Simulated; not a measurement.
The elements of this relaxed trial crystal are hidden behind letters.

```
lattice vectors (Å)
  -3.3203    3.3203    3.3203
   3.3203   -3.3203    3.3203
   3.3203    3.3203   -3.3203
fractional positions
X 0.5000 0.0000 0.5000
X 0.5000 0.5000 0.0000
X 0.0000 0.5000 0.5000
Z 0.5000 0.7500 0.2500
Z 0.5000 0.2500 0.7500
Z 0.2500 0.7500 0.5000
Z 0.7500 0.2500 0.5000
Z 0.2500 0.5000 0.7500
Z 0.7500 0.5000 0.2500
```

Method: DFT PBE, scalar-relativistic, plane waves, PAW. Settings of the last relaxation (9-atom cell): 420 eV, 6×6×6 k points, Gaussian smearing of 0.02 eV, no spin polarisation.

```
Space group                              : Im-3m (No. 229)
Conventional cell                        : a = 6.641 Å
Volume per atom                          : 16.27 Å³
Density                                  : 2.04 g/cm³
Formation energy                         : −1.827 eV/atom
Gap on the 6×6×6 mesh of the 9-atom cell : 1.32 eV
```

Energies are uncorrected and count from the elements' standard states at the same level.

Problem. X is a p-block element of period 3 and Z is a p-block element of period 2. Which elements are they?

Solution. X = Si, Z = O, so the formula is SiO2. Density times volume gives a mean mass of 2.04 × 16.27/1.6605 = 20.0 u per atom, and this set has 20.0 u. Si has 4 O at 1.66 Å; around O lie 2 Si at 1.66 Å. Other sets within the hints have nearly the same mass, so mass alone doesn't settle it; this one was computed.

Kohn–Sham gaps at this level usually fall short of measured ones. A structure relaxed within its symmetry needn't be a true minimum. Another cell of SiO2 relaxed alike, in Cc, lies 0.96 eV/atom lower, so this cell isn't the stable form at this level.

Wall-clock times, where recorded: PBE single point (9 atoms), 2 s; PBE cell relaxation (3 runs, 9 to 12 atoms), 13 to 88 s each. They ran on one thread of Intel Xeon Platinum 8375C (Ice Lake) or Intel Xeon Platinum 8488C (Sapphire Rapids). Launch command of the longest: `dft run input.yaml --threads 1 --pin off --max-ram 2560MiB --backend cpu --events-out ev --progress --plain --runs-dir out`. Each time covers all that its run computed. The hosts were shared, and the program was a development build.
